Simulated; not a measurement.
The system is Te2Os.

```
Os Te
1.0
     0.00000    3.35547    3.35547
     3.35547    0.00000    3.35547
     3.35547    3.35547    0.00000
Os Te
1 2
Direct
  0.00000 0.00000 0.00000
  0.25000 0.25000 0.25000
  0.75000 0.75000 0.75000
```

The cell comes from a database or a generator and needn't be the stable form of this composition.

Base run:

```yaml
Program: an electronic-structure code
Functional: BLYP
Potentials_or_basis: built-in PAW
Cutoff: "420 eV (not typed: the program's choice for these potentials)"
k_mesh: 7 × 7 × 7
Occupations: fermi-dirac, width 0.05 eV
Spin: no spin polarisation
```

Its results: band gap on the k mesh none (metal or under the smearing width); pressure -1.0 GPa.

Question: After a change of settings the same cell gave: band gap on the k mesh none (metal or under the smearing width); pressure -13.5 GPa. Which change was it?
A. functional from BLYP to revPBE
B. functional from BLYP to r2SCAN; cutoff from 420 eV (not typed: the program's choice for these potentials) to 500 eV (not typed: the program's choice for these potentials)
C. functional from BLYP to PBE
D. functional from BLYP to LDA

Answer: D.

LDA binds more tightly than BLYP, so the same cell stands under less pressure.

Caveats: spin-orbit coupling is left out, which moves the levels of the heavy elements; the PAW data sets come from PBE, with cores solved anew for the run's functional, which leaves a small shift of forces and pressure.

Time and hardware: 7 timed runs behind this (inputs of 3 atoms) needed 1.8 to 9.6 s of wall time each (median 5 s), on 2 threads of Arm Neoverse V1. Among them: PBE single point, 1.8 s; revPBE band structure, 5 s; LDA band structure, 5 s; BLYP band structure, 7.7 s; r2SCAN band structure, 9.6 s. This isn't a like-for-like benchmark. The hosts were shared with other jobs. The program was a development build.
